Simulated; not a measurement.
**How far is PAW off for SrO?**

```
CELL_PARAMETERS angstrom
0.00000 2.80659 2.80659
2.80659 0.00000 2.80659
2.80659 2.80659 0.00000
ATOMIC_POSITIONS crystal
Sr 0.00000 0.00000 0.00000
O 0.25000 0.25000 0.25000
```

Atom numbers follow the list: Sr1, O2.

The structure comes from a relaxation in the same program, started in the zincblende type, and has space group F-43m. Whether it is a known phase or the ground state wasn't checked.

All numbers are computed: DFT, r2SCAN, PAW with the program's default frozen-core files, scalar-relativistic; DFT, r2SCAN, all-electron LAPW, scalar-relativistic.

For PAW: a Γ-centred 11×11×11 k mesh, Fermi–Dirac smearing of 0.03 eV, cutoff 500 eV, no spin polarisation; the PAW files were made with PBE, and the program remakes their frozen cores for this functional. LAPW targets a basis error of 0.5 meV/atom. The runs share mesh, smearing and spin set-up. Plane-wave (PAW) pressures include the program's estimate of the Pulay term.

Stress and pressure are positive in compression.

Levels count from the top of the valence band.

```json
{"quantity": "pressure (GPa)", "PAW": "-0.98", "LAPW": "-1.00"}
{"quantity": "band gap (eV)", "PAW": "2.848", "LAPW": "2.847"}
{"quantity": "highest filled level at K (eV)", "PAW": "-0.159", "LAPW": "-0.159"}
{"quantity": "lowest empty level at K (eV)", "PAW": "4.899", "LAPW": "4.898"}
{"quantity": "highest filled level at Γ (eV)", "PAW": "-0.812", "LAPW": "-0.812"}
{"quantity": "lowest empty level at Γ (eV)", "PAW": "2.848", "LAPW": "2.847"}
{"quantity": "highest filled level at X (eV)", "PAW": "-0.010", "LAPW": "-0.010"}
{"quantity": "lowest empty level at X (eV)", "PAW": "4.891", "LAPW": "4.890"}
```

PAW's pressure differs from the LAPW value by +0.02 GPa.

Time and hardware: of two timed runs behind this (inputs of 2 atoms), the shorter took 9.9 s of wall time and the longer 23 s, on one thread (processor not recorded). The program was a development build.
